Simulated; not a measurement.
YCu, DFT, PBE, all-electron LAPW, Dirac equation with spin-orbit coupling, on 1 thread of Arm Neoverse V2 (shared host).

Command: `dft run input.yaml --threads 1 --pin off --max-ram 2048MiB --backend cpu --events-out ev --progress --plain --runs-dir out`

```yaml
crystal:
  lattice:
    - [3.4817986342, 0.0, 0.0]
    - [0.0, 3.4817986342, 0.0]
    - [0.0, 0.0, 3.4817986342]
  atoms:
    - { symbol: "Y", position: [0.0, 0.0, 0.0] }
    - { symbol: Cu, position: [0.5, 0.5, 0.5] }
kpoints:
  mp_grid: { grid: [12, 12, 12] }
  band_path:
    path:
      - [0.0, 0.0, 0.0]
      - [0.0, 0.5, 0.0]
      - [0.5, 0.5, 0.0]
      - [0.0, 0.0, 0.0]
      - [0.5, 0.5, 0.5]
      - [0.0, 0.5, 0.0]
      - [0.5, 0.5, 0.5]
      - [0.5, 0.5, 0.0]
    npoints: 8
scf:
  occupations: { method: fermi_dirac, width: 0.05 }
hamiltonian:
  xc: pbe
  pseudopotentials: { kind: all_electron, lapw: { basis_error: 0.0005 } }
output:
  forces: true
  stress: true
  eigenvalues: true
magnetization:
  noncollinear: true
  spin_orbit: true
```

Q: How large is the problem that the program sets up?

A: 84 irreducible k-points, 257 plane waves at Γ, 56 bands.

Q: About how long does it take, and how much memory?

A: 4.8 min of wall time for 12 SCF iterations, with a peak of 0.75 GiB. Times on shared machines scatter by tens of per cent.
